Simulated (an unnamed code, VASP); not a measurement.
**Two plane-wave programs on MoSe2**

INCAR

```
PREC = Accurate
ENCUT = 520
EDIFF = 1E-6
ISMEAR = 0
SIGMA = 0.05
LREAL = F
LASPH = T
NELM = 100
ALGO = Normal
ISIF = 2
LWAVE = F
LCHARG = T
ISPIN = 2
MAGMOM = 0 0 0
LORBIT = 11
LMAXMIX = 4
LDAU = T
LDAUTYPE = 2
LDAUL = 2 -1
LDAUU = 8 0
LDAUJ = 0 0
LDAUPRINT = 1
GGA = PS
LELF = T
LVHAR = T
NBANDS = 24
```

Contents of KPOINTS:

```
Automatic mesh
0
Gamma
  5 5 5
```

File POSCAR:

```
MoSe2
1.0
    0.0000000000      3.1517408900      3.1517408900
    3.1517408900      0.0000000000      3.1517408900
    3.1517408900      3.1517408900      0.0000000000
Mo Se
1 2
Direct
    0.0000000000      0.0000000000      0.0000000000
    0.2500000000      0.2500000000      0.2500000000
    0.7500000000      0.7500000000      0.7500000000
```

Contents of input.yaml:

```yaml
crystal:
  lattice:
    - [0.0, 3.15174089, 3.15174089]
    - [3.15174089, 0.0, 3.15174089]
    - [3.15174089, 3.15174089, 0.0]
  atoms:
    - { symbol: Mo, position: [0.0, 0.0, 0.0] }
    - { symbol: Se, position: [0.25, 0.25, 0.25] }
    - { symbol: Se, position: [0.75, 0.75, 0.75] }
hamiltonian:
  xc: pbesol
  pseudopotentials: { kind: paw }
  hubbard: { sites: [{ species: Mo, l: d, u_eff: 8.0 }] }
magnetization:
  spin_polarized: true
kpoints:
  mp_grid: { grid: [5, 5, 5] }
scf:
  occupations: { method: gaussian, width: 0.05 }
output:
  forces: true
  stress: true
  eigenvalues: true
  write_density: true
  write_potential: true
  elf: true
  volumetric_format: npy
```

Measurements of this composition are mostly on another form, of space group No. 194.

Alike in both runs: task single point; functional PBEsol; k mesh 5 × 5 × 5; occupations gaussian, width 0.05 eV; collinear spin, zero start; Hubbard terms Mo d U = 8 eV.

|  | VASP | unnamed code |
| --- | --- | --- |
| version | VASP 6.6.1 | unnamed code |
| potentials or method | VASP PAW PBE potentials, release 64 (Mo_sv, Se) | unnamed-code PAW |
| plane-wave cutoff (eV) | 520 | 420 |
| valence electrons in the cell | 26 | 46 |

The unnamed code gave:

| Item | Value |
| --- | --- |
| gap on the k mesh at the Fermi level (eV) | none |
| pressure (GPa) | 9.6 |
| net moment per atom (μB) | 0.88 |
| size of the moment on the site where the two differ most (μB) | 2.93 |

**Question.** What did VASP give for the same quantities?

**Answer.** gap on the k mesh at the Fermi level (eV): none; pressure (GPa): 0.5; net moment per atom (μB): 0.02; size of the moment on the site where the two differ most (μB): 0.11.

The net moments differ so much that the two runs ended in different magnetic states, which moves the other rows too. Site moments also hang on the region over which each program counts them. The programs project onto different local orbitals, so the same U acts differently. A gap of «none» marks a metal or a gap that the smearing closes. The two sets of potentials don't hold the same shells in valence.

Caveats: the PAW data sets were made with another functional, which shifts forces and pressure a little (VASP); the magnetic or orbital state may not be the lowest (unnamed code); the PAW data sets come from PBE, with cores solved anew for the run's functional, which leaves a small shift of forces and pressure (unnamed code).

Time and hardware:

|  | VASP | unnamed code |
| --- | --- | --- |
| wall time | not given | 6.6 s |
| run on | 1 core | 2 threads |
| processor | Intel Xeon 6975P-C (Granite Rapids) | Arm Neoverse V2 |
| launch command | `mpirun -np 1 vasp_std > vasp.out` | `dft run input.yaml --threads 2 --pin off --max-ram 5632MiB --backend cpu --events-out ev --progress --plain --runs-dir out` |

Each run was timed once on a shared host, so it is rough. A run may also have computed things that aren't shown. The unnamed code was a development build. These times show the scale of the cost.
